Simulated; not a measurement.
A Zn vacancy in zincblende ZnS, 63 atoms, charge −2

All numbers come from an electronic-structure code (PAW, plane waves, no spin–orbit coupling) at the single k point (¼, ¼, ¼) without its symmetry partners. The atoms were relaxed with PBEsol in a fixed cell; other functionals are single points on those atoms unless said otherwise. The valence top and gap of the host come from its small cell on a dense mesh, with the band extrema sought between the mesh points, lined up by the mean potential, PBEsol gap 2.09 eV, HSE06 gap 3.46 eV. The charge correction uses an assumed dielectric constant of 8.3.

Relaxed structure:

```
CELL_PARAMETERS angstrom
10.71254 0.00000 0.00000
0.00000 10.71254 0.00000
0.00000 0.00000 10.71254
ATOMIC_POSITIONS crystal
Zn 0.00046 0.00044 0.00002
Zn 0.00014 0.00008 0.50044
Zn 0.00021 0.50071 0.99997
Zn 0.00047 0.50038 0.50008
Zn 0.50075 0.00006 0.99982
Zn 0.50045 0.00033 0.50009
Zn 0.50040 0.50033 0.00012
Zn 0.25180 0.25167 0.00055
Zn 0.25579 0.25570 0.50619
Zn 0.25139 0.74961 0.99988
Zn 0.25540 0.74578 0.49450
Zn 0.74962 0.25136 0.99972
Zn 0.74591 0.25519 0.49423
Zn 0.74945 0.74934 0.99954
Zn 0.74425 0.74429 0.50519
Zn 0.25182 0.00078 0.25132
Zn 0.25134 0.00035 0.74917
Zn 0.25593 0.50641 0.25548
Zn 0.25535 0.49491 0.74520
Zn 0.74950 0.00026 0.25084
Zn 0.74911 0.00004 0.74867
Zn 0.74560 0.49477 0.25478
Zn 0.74430 0.50567 0.74386
Zn 0.00109 0.25166 0.25132
Zn 0.00031 0.25153 0.74924
Zn 0.00032 0.74935 0.25117
Zn 0.00015 0.74909 0.74878
Zn 0.50654 0.25576 0.25568
Zn 0.49506 0.25527 0.74522
Zn 0.49516 0.74531 0.25494
Zn 0.50561 0.74415 0.74399
S 0.12545 0.12531 0.12494
S 0.12505 0.12507 0.62459
S 0.12520 0.62494 0.12478
S 0.12623 0.62517 0.62473
S 0.62495 0.12515 0.12472
S 0.62528 0.12618 0.62468
S 0.62536 0.62513 0.12563
S 0.61783 0.61789 0.61748
S 0.37551 0.37541 0.12625
S 0.38098 0.38091 0.62017
S 0.37550 0.87527 0.12478
S 0.37509 0.87434 0.62487
S 0.87550 0.37526 0.12471
S 0.87435 0.37501 0.62481
S 0.87502 0.87487 0.12461
S 0.87454 0.87438 0.62400
S 0.37544 0.12649 0.37514
S 0.37551 0.12505 0.87503
S 0.38105 0.62050 0.38068
S 0.37503 0.62505 0.87398
S 0.87555 0.12496 0.37492
S 0.87490 0.12487 0.87446
S 0.87433 0.62506 0.37466
S 0.87462 0.62427 0.87413
S 0.12659 0.37542 0.37509
S 0.12515 0.37541 0.87513
S 0.12511 0.87549 0.37503
S 0.12497 0.87482 0.87447
S 0.62053 0.38104 0.38080
S 0.62519 0.37505 0.87390
S 0.62517 0.87430 0.37463
S 0.62442 0.87456 0.87413
```

Chemical potentials μ are those of reference phases of the elements at zero temperature by the same functional (the usual solids, diamond for C, grey Sn, and the molecules H2, N2, O2, F2, Cl2, Br2 and S8).

```
functional  E(defect) − E(host) − Σ nμ + q·E_VBM (eV)  monopole (eV)  alignment (eV)  formation energy at E_F = VBM (eV)  moment (μB)             wall time, shared host
    PBEsol                                       3.76           0.92            0.12                                4.80  0 (no spin)  5.7 s on NVIDIA H100 (relaxation)
     HSE06                                       5.27           0.92            0.16                                6.35  0 (no spin)                36 s on NVIDIA H100
```

(1) How does the monopole term follow by hand for this cubic cell?

HSE06 one-electron levels near the gap (the ten most localised at most), from the host's valence top, not corrected for the charge's images:

```tsv
level (eV)	spin	filling	atoms sharing it	element of the atom with most weight
-0.02	both	2.00	9.2	S
-0.02	both	2.00	9.3	S
```

All elements are taken at their own reference at once; growth conditions shift these energies, within the limits that competing phases set.

One k point and a cell of this size can leave errors of several tenths of an eV in such numbers.

Answers

(1) q²·α·e²/(4πε₀)/(2εL) with the Madelung constant α = 2.837 and e²/4πε₀ = 14.40 eV·Å: 4 × 2.837 × 14.40 / (2 × 8.3 × 10.713) = 0.92 eV.
